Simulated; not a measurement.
Theory: DFT PBE, scalar-relativistic, plane waves, PAW. Settings: cutoff 420 eV, Γ-centred meshes spaced at most about 0.3 Å⁻¹, and about 0.25 Å⁻¹ or finer for metals (2π included), Gaussian smearing. Spin is collinear.

All energies are static (0 K, no zero-point motion).

Compare these two cells of LuPd2O2, each relaxed at this level.

A. (parallel moments up to 0.4 μB)

```yaml
crystal:
  lattice:
    - [-1.59279, 2.84044, 3.99676]
    - [1.59279, -2.84044, 3.99676]
    - [1.59279, 2.84044, -3.99676]
  atoms:
    - { symbol: Lu, position: [0.00000, 0.00000, 0.00000] }
    - { symbol: Pd, position: [0.32404, 0.82404, 0.50000] }
    - { symbol: Pd, position: [0.67596, 0.17596, 0.50000] }
    - { symbol: O, position: [0.74038, 0.50000, 0.24038] }
    - { symbol: O, position: [0.25962, 0.50000, 0.75962] }
```

B. (parallel moments up to 0.4 μB)

```yaml
crystal:
  lattice:
    - [3.17167, 0.00000, 0.00000]
    - [0.00000, 3.17167, 0.00000]
    - [0.00000, 0.00000, 8.17681]
  atoms:
    - { symbol: Lu, position: [0.00000, 0.00000, 0.50000] }
    - { symbol: Pd, position: [0.50000, 0.50000, 0.22989] }
    - { symbol: Pd, position: [0.50000, 0.50000, 0.77011] }
    - { symbol: O, position: [0.50000, 0.50000, 0.50000] }
    - { symbol: O, position: [0.50000, 0.50000, 0.00000] }
```

Question: Which is lower in energy, and by how much?

Answer: B is lower, by 86 meV/atom. A has space group Immm (No. 71), 14.5 Å³/atom and no gap on its mesh; B has space group P4/mmm (No. 123), 16.5 Å³/atom and no gap. Counting O atoms around Lu and Pd (those within 1.25 times the shortest such distance or 1.15 times the sum of covalent radii; a plus sign parts nearer from farther groups; the shortest distance is added where it is long for a bond), A has Lu 4, Pd 4+2 from 2.5 Å and B has Lu 4, Pd 1+1. The lower one is the more open, so pressure narrows the difference. Both come from invented guesses. The lowest form computed isn't among them: it has space group P-3m1 (No. 164), 14.6 Å³/atom and lies 0.39 eV/atom below the best shown.

Another magnetic order may lie lower. Cells relaxed within their symmetry can be saddle points. Some types were kept out of the candidates beforehand, so the set may lack a known form.
